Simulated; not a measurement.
**Equation of state of zirconium, omega (AlB2-type)**

All numbers below come from DFT, BLYP, plane waves (420 eV) with PAW, scalar-relativistic. (PAW data from PBE, frozen cores regenerated.)

The cell is scaled uniformly from the relaxed one, with fractional coordinates and shape fixed. Energies are extrapolated to zero smearing, pressures are those at the given smearing. Magnetic state: spin not included.

```tsv
V (Å³/atom)	E − E₀ (meV/atom)	P (GPa)
21.055	114.7	14.37
22.012	47.0	8.65
22.969	10.6	3.92
23.926	0.0	-0.01
24.883	10.8	-3.26
25.840	39.5	-5.96
26.797	82.9	-8.20
```

(1) Fit a third-order Birch-Murnaghan equation.

Results:

(1) V₀ = 23.89 Å³/atom, B₀ = 90 GPa, B₀′ = 3.7.

Run times: 7 timed runs behind this (BLYP equation of state; inputs of 3 atoms) needed 3.5 to 6.3 s of wall time each (median 4.1 s), on 2 threads (processor not recorded). The program was a development build.
